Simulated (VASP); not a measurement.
# CHCl₂F: harmonic vibrations of a molecule

CHCl₂F, molecule in box, 5 atoms in the cell. PBE, harmonic vibrations; PAW potentials F, C, Cl, H (PBE set).

## Input

INCAR.step1:
```
SYSTEM = HCCl2F
PREC = Accurate ; ENCUT = 400
EDIFF = 1E-8 ; ISMEAR = 0
SIGMA = 0.01 ; ISYM = 0
LREAL = .False. ; LASPH = .True.
NELM = 100 ; ALGO = Normal
LWAVE = .False. ; LCHARG = .False.
IBRION = 2 ; NSW = 60
ISIF = 2 ; EDIFFG = -0.002
POTIM = 0.5
```

INCAR.step2, as INCAR.step1 but for:
```
- IBRION = 2
- NSW = 60
- ISIF = 2
- EDIFFG = -0.002
- POTIM = 0.5
+ IBRION = 5
+ NFREE = 2
+ POTIM = 0.015
+ NSW = 1
```

KPOINTS:
```
k-points
0
Gamma
  1 1 1
```

POSCAR.step1:
```
HCCl2F
1.0
   12.0000000000      0.0000000000      0.0000000000
    0.0000000000     11.0000000000      0.0000000000
    0.0000000000      0.0000000000     12.0000000000
F C Cl H
1 1 2 1
Direct
    0.4377208300      0.5039727300      0.6027291700
    0.4874708300      0.5009636400      0.5027541700
    0.6085958300      0.4113090900      0.5107708300
    0.3935708300      0.4441818200      0.4029375000
    0.5114875000      0.5925090900      0.4783208300
```

Commands (each step's output is kept before the next begins):
```
cat potpaw_PBE.64/F/POTCAR potpaw_PBE.64/C/POTCAR potpaw_PBE.64/Cl/POTCAR potpaw_PBE.64/H/POTCAR > POTCAR
cp INCAR.step1 INCAR
cp POSCAR.step1 POSCAR
mpirun -np 4 vasp_gam > vasp.out
cp CONTCAR POSCAR
cp INCAR.step2 INCAR
mpirun -np 4 vasp_gam > vasp.out
```

## Result

- Vibrations (cm⁻¹; a negative value is imaginary): 3065, 1271, 1202, 1014, 747, 709, 439, 346, 265
- Zero-point energy (eV): 0.562
- Translations and rotations, which should read zero (cm⁻¹): -24, -13, -11, 1, 4, 5
- Vibrational entropy at 298 K (meV/K): 0.189
- Displaced cells: 30
- Ionic steps, all stages: 46
- Electronic steps, all stages: 856

VASP 6.6.1 took 1068 s on 4 cores (Intel Xeon Platinum 8259CL @ 2.50GHz (Skylake/Cascade Lake)), a shared host.
